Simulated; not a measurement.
**What a trial cell of Ta3Si relaxes into**

Method: DFT PBE, scalar-relativistic, plane waves, PAW. Cutoff 420 eV, Γ-centred k mesh, Gaussian smearing, no spin polarisation in the final step.

The start puts Ta3Si on the TiAl3 (D0_22) structure type (I4/mmm, No. 139), with Si in place of Ti, Ta in place of Al, at a guessed volume.

```yaml
crystal:
  lattice:
    - [-1.93962, 1.93962, 4.33266]
    - [1.93962, -1.93962, 4.33266]
    - [1.93962, 1.93962, -4.33266]
  atoms:
    - { symbol: Ta, position: [0.50000, 0.50000, 0.00000] }
    - { symbol: Ta, position: [0.25000, 0.75000, 0.50000] }
    - { symbol: Ta, position: [0.75000, 0.25000, 0.50000] }
    - { symbol: Si, position: [0.00000, 0.00000, 0.00000] }
```

Cell and atoms relax at zero pressure; the relaxation can't lower the symmetry of the start. After a coarse first stage the cell is made exact in the group found at 0.06 Å.

Energies over the elements count from the elements' standard structures at the same level, with no empirical corrections.

Which crystal results?

It keeps I4/mmm (No. 139). The result has the TiAl3 (D0_22) structure. Conventional cell: a = 3.918 Å, c = 8.907 Å. Around Ta on Wyckoff site b (1 atom of the primitive cell) lie 4 Si at 2.77 Å and 8 Ta at 2.97 Å; Ta on Wyckoff site d (2 atoms of the primitive cell) is coordinated by 4 Ta at 2.77 Å, 4 Si at 2.97 Å and 4 Ta at 2.97 Å; around Si lie 4 Ta at 2.77 Å and 8 Ta at 2.97 Å.

```
Ta Si
1.0
    -1.95894    1.95894    4.45352
     1.95894   -1.95894    4.45352
     1.95894    1.95894   -4.45352
Ta Si
3 1
Cartesian
  0.0000 0.0000 4.4535
  1.9589 0.0000 2.2268
  0.0000 1.9589 2.2268
  0.0000 0.0000 0.0000
```

What are its volume, energy, density and gap?

The volume per atom is 17.09 Å³ and the density is 13.87 g/cm³. The energy over the elements is -0.08 eV/atom and the gap on the 16×16×16 mesh is 0 eV (a metal).

The final run used a 16×16×16 mesh on its 4-atom cell and 0.10 eV smearing. For metals, differences of a few meV/atom aren't resolved. Spin–orbit coupling is left out. A structure relaxed within its symmetry needn't be a true minimum.

Cost: 5 timed runs behind this needed 1.4 s to 1.8 min of wall time each (median 5.4 s), on one thread (processor not recorded). Among them: PBE single point, 2.3 s; PBE cell relaxation (2 runs), 13 s to 1.8 min each. This isn't a like-for-like benchmark. The program was a development build.
